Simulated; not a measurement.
NiO2 (1T monolayer) at its r2SCAN geometry, run at 4 levels of theory. The cell comes from a prototype generator: it can be a known phase or a hypothetical one. Spin polarisation is off.

The LDA input:
```yaml
crystal:
  lattice:
    - [2.7735102837, 0.0, 0.0]
    - [-1.3867551419, 2.4019303634, 0.0]
    - [0.0, 0.0, 28.1521055848]
  atoms:
    - { symbol: Ni, position: [0.0, 0.0, 0.3196918956] }
    - { symbol: O, position: [0.3333333333, 0.6666666667, 0.3530993876] }
    - { symbol: O, position: [0.6666666667, 0.3333333333, 0.2862844037] }
  periodic: [true, true, false]
kpoints:
  mp_grid: { grid: [12, 12, 1] }
  band_path:
    path:
      - [0.0, 0.0, 0.0]
      - [0.5, 0.0, 0.0]
      - [0.3333333333, 0.3333333333, 0.0]
      - [-0.130208, 0.125, 0.0]
      - [0.0, 0.263021, 0.0]
      - [0.0, 0.25, 0.0]
    npoints: 1
hamiltonian:
  xc: lda
scf:
  occupations: { method: fixed }
  n_extra_bands: 4
output:
  forces: true
  stress: true
  eigenvalues: true
```

Main results, then, where recorded, the levels near the gap in eV from the Fermi energy (columns number the bands from 0), one row a point of the path (Γ, M, K, (-0.130, 1/8, 0), Γ–M (0.53), Γ–M (0.50)):
```
Crystal: 3 atoms, lattice volume = 187.543 Å³
Symmetry: 12 space group operations
Space group: P-3m1 (ITA 164)
```
```
Basis set: ecut = 420 eV, 3683 PW (Γ)
k-points: 19 of 144
SCF converged after 9 iterations
Free energy (F): -6880.950231 eV
Fermi energy:    -8.371913 eV
--- Forces (eV/Å), atoms counted from 1 ---
  atom   1  Ni      0.00000      0.00000      0.00000
  atom   2  O       0.00000      0.00000    -0.53946
  atom   3  O       0.00000      0.00000      0.53946
--- 2D stress c σ (N/m, compression-positive) ---
       -2.876104       0.000000       0.000000
        0.000000      -2.876104       0.000000
        0.000000       0.000000       0.000000
  P = ½ c Tr σ = -2.8761 N/m
```
```tsv
band_11	band_12	band_13	band_14	band_15	band_16	band_17
-1.381	-0.992	-0.992	-0.074	2.418	2.418	7.494
-1.791	-1.599	-1.544	-0.893	1.771	2.298	12.293
-2.840	-1.677	-0.606	-0.606	1.623	1.623	14.531
-1.234	-0.985	-0.716	0.005	1.892	2.296	8.030
-1.380	-0.752	-0.707	-0.259	1.255	2.171	9.461
-1.364	-0.715	-0.677	-0.219	1.261	2.172	9.296
```

LDA gives an indirect gap of 1.25 eV, from k = (-0.130, 1/8, 0) to Γ–M (0.53 of the way from Γ); the least direct gap is 1.48 eV at Γ–M (0.50 of the way from Γ).

Problem. Another run on the same cell gave
```
Basis set: ecut = 500 eV, 4675 PW (Γ)
k-points: 19 of 144
SCF converged after 10 iterations
Free energy (F): -6979.877543 eV
Fermi energy:    -8.760386 eV
--- Forces (eV/Å), atoms counted from 1 ---
  atom   1  Ni      0.00000      0.00000      0.00000
  atom   2  O       0.00000      0.00000    -0.00128
  atom   3  O       0.00000      0.00000      0.00128
--- 2D stress c σ (N/m, compression-positive) ---
       -0.004401       0.000000       0.000000
        0.000000      -0.004401       0.000000
        0.000000       0.000000       0.000000
  P = ½ c Tr σ = -0.0044 N/m
```
```tsv
band_11	band_12	band_13	band_14	band_15	band_16	band_17
-1.029	-0.667	-0.667	-0.114	3.007	3.007	8.473
-1.811	-1.581	-1.506	-0.943	2.319	2.899	13.676
-2.514	-1.868	-0.690	-0.690	2.236	2.236	15.973
-1.094	-0.687	-0.517	0.006	2.488	2.903	8.974
-1.350	-0.645	-0.491	-0.255	1.845	2.799	10.394
-1.334	-0.605	-0.442	-0.223	1.855	2.800	10.224
```
Which level of theory and mesh gave it?

Solution. It is r2SCAN, on 12×12×1; the blocks that differ from the first input, but for the band path:
```yaml
hamiltonian:
  xc: r2scan
```
With r2SCAN the valence top lies at k = (-0.130, 1/8, 0) and the conduction bottom at Γ–M (0.53 of the way from Γ), 1.84 eV higher; the smallest vertical gap, at Γ–M (0.50 of the way from Γ), is 2.08 eV. The mean stress is close to zero (0.00 N/m).

Problem. Another run on the same cell gave
```
Basis set: ecut = 420 eV, 3683 PW (Γ)
k-points: 12 of 81
hybrid outer 1: dexx = +8.182e-2 eV, tail = 2.76e-4 eV
hybrid outer 2: dexx = +1.066e-5 eV, tail = 3.30e-7 eV, Δε = 1.02e-2 eV, ΔF = 4.35e-2 eV/Å
hybrid outer 3: dexx = +1.290e-8 eV, tail = 4.33e-10 eV, Δε = 4.70e-4 eV, ΔF = 1.07e-4 eV/Å
hybrid SCF converged: 3 outer / 19 inner (+5 warm-up)
Free energy (F): -6969.056311 eV
Fermi energy:    -9.903282 eV
--- Forces (eV/Å), atoms counted from 1 ---
  atom   1  Ni      0.00000      0.00000      0.00000
  atom   2  O       0.00000      0.00000    -0.35281
  atom   3  O       0.00000      0.00000      0.35281
--- 2D stress c σ (N/m, compression-positive) ---
       -2.135258       0.000000       0.000000
        0.000000      -2.135258       0.000000
        0.000000       0.000000       0.000000
  P = ½ c Tr σ = -2.1353 N/m
```
```tsv
band_11	band_12	band_13	band_14	band_15	band_16	band_17
-0.749	-0.626	-0.169	-0.169	4.488	4.488	9.400
-2.466	-2.076	-1.499	-1.176	3.801	4.413	14.768
-3.112	-2.168	-1.244	-1.244	3.749	3.749	17.033
-1.285	-0.312	-0.225	-0.212	3.918	4.405	9.891
-1.911	-0.750	-0.628	-0.053	3.255	4.328	11.293
-1.880	-0.678	-0.563	-0.023	3.265	4.329	11.125
```
Which level of theory and mesh gave it?

Solution. It is HSE06, judged by the exchange loop and the size of the gap (a near hybrid could fit too), on 9×9×1; the blocks that differ from the first input, but for the band path:
```yaml
kpoints:
  mp_grid: { grid: [9, 9, 1] }
hamiltonian:
  xc: hse06
```
HSE06 gives an indirect gap of 3.26 eV, from Γ–M (0.44 of the way from Γ) to Γ–M (0.53 of the way from Γ); the least direct gap is 3.29 eV at Γ–M (0.50 of the way from Γ). With the atoms held, the mean in-plane stress is -2.1 N/m (compression positive). The stress of a hybrid is loosely converged here.

PBE0. Against the first input these blocks differ (the band path and keys that only write files left aside):
```yaml
kpoints:
  mp_grid: { grid: [9, 9, 1] }
hamiltonian:
  xc: pbe0
```

```
Basis set: ecut = 420 eV, 3683 PW (Γ)
k-points: 12 of 81
Exchange kernel: α = 0.2500, full range, Wigner–Seitz truncation, v(0) = 21041.3155 eV·Å³, q-mesh 9×9×1
hybrid outer 1: dexx = +1.118e-1 eV, tail = 4.42e-4 eV
hybrid outer 2: dexx = +2.540e-5 eV, tail = 5.71e-7 eV, Δε = 7.62e-3 eV, ΔF = 4.56e-2 eV/Å
hybrid outer 3: dexx = +3.073e-8 eV, tail = 8.51e-10 eV, Δε = 6.81e-4 eV, ΔF = 1.44e-4 eV/Å
hybrid SCF converged: 3 outer / 20 inner (+5 warm-up)
Free energy (F): -6969.349146 eV
Fermi energy:    -10.296059 eV
--- Forces (eV/Å), atoms counted from 1 ---
  atom   1  Ni      0.00000      0.00000      0.00000
  atom   2  O       0.00000      0.00000    -0.35979
  atom   3  O       0.00000      0.00000      0.35979
--- 2D stress c σ (N/m, compression-positive) ---
       -2.188034       0.000000       0.000000
        0.000000      -2.188034       0.000000
        0.000000       0.000000       0.000000
  P = ½ c Tr σ = -2.1880 N/m
```
```tsv
band_11	band_12	band_13	band_14	band_15	band_16	band_17
-0.790	-0.647	-0.166	-0.166	5.251	5.251	10.030
-2.516	-2.085	-1.540	-1.189	4.569	5.181	15.514
-3.165	-2.178	-1.274	-1.274	4.512	4.512	17.765
-1.317	-0.329	-0.235	-0.211	4.669	5.168	10.505
-1.951	-0.776	-0.634	-0.053	3.996	5.092	11.900
-1.920	-0.704	-0.569	-0.023	4.005	5.092	11.731
```

With PBE0 the valence top lies at Γ–M (0.44 of the way from Γ) and the conduction bottom at Γ–M (0.53 of the way from Γ), 4.00 eV higher; the smallest vertical gap, at Γ–M (0.50 of the way from Γ), is 4.03 eV. The mean in-plane stress at these positions is -2.2 N/m, compression counted positive. The stress of a hybrid is loosely converged here.

The hybrids run on coarser meshes, which limits their stresses and small splittings of levels.

Totals of different functionals can't be compared.

The meshes of the hybrids are coarse, so their gaps aren't converged to the digits shown.

For some runs the program warns that the potential is rough where the density is thin, which bears on empty states near the vacuum.

Wall-clock times with 3 atoms in the input: LDA single point, 3 s on 2 threads; PBE band structure, 3.6 s on 2 threads; r2SCAN single point, 8.7 s on 2 threads; r2SCAN relaxation, 13 s on one NVIDIA H100 GPU, with 2 threads; PBE relaxation, 19 s on one NVIDIA H100 GPU, with 2 threads; PBE0 single point, 36 s on one NVIDIA H100 GPU, with 2 threads; HSE06 single point, 46 s on one NVIDIA H100 GPU, with 2 threads. They ran on 2 threads of AMD EPYC 7R13 (Zen 3), plus one NVIDIA H100 GPU for 4 of the runs. The times give a sense of scale, and aren't a controlled comparison. The hosts were shared with other jobs. The program was a development build.
